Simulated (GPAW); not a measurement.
Crystal: Sc2C.

```
Sc C
1.0
     0.00000    2.82095    2.82095
     2.82095    0.00000    2.82095
     2.82095    2.82095    0.00000
Sc C
2 1
Direct
  0.75000 0.75000 0.75000
  0.25000 0.25000 0.25000
  0.00000 0.00000 0.00000
```

The cell was built by a generator and needn't be a form met in nature.

| Quantity | Value |
| --- | --- |
| Program | GPAW 26.7.0 |
| Task | relaxation of cell and atoms |
| Functional | PBEsol |
| Potentials or basis | PAW data sets generated in the run's folder for this functional |
| Cutoff | 800 eV |
| Basis | pw |
| k mesh | 8 × 8 × 8 |
| Occupations | fermi-dirac, width 0.05 eV |
| Spin | no spin polarisation |

At the start: pressure -4.0 GPa; volume 14.97 Å³/atom.

Problem. Where does the relaxation end?

Solution. Over 3 steps the energy falls by 5.9 meV/atom and the volume is 14.47 Å³/atom (-3.3 %); space group Fm-3m (No. 225, to 0.05 Å).

Step by step:
```csv
step,energy change (eV),largest force (eV/Å),pressure (GPa),volume (Å³)
1,0.0000,0.0000,-3.95,44.90
2,-0.0053,0.0000,-3.36,44.66
3,-0.0177,0.0000,0.11,43.40
```

Final structure:
```
Sc C
1.0
     0.00000    2.78924    2.78924
     2.78924    0.00000    2.78924
     2.78924    2.78924    0.00000
Sc C
2 1
Direct
  0.75000 0.75000 0.75000
  0.25000 0.25000 0.25000
  0.00000 0.00000 0.00000
```

Caveat: the real-space grid changes only in steps as the cell moves.

The PBEsol cell relaxation behind this (3 atoms in its input) took 93 s of wall time on one thread of Arm Neoverse V2. The host was shared with other jobs, which can slow a run.
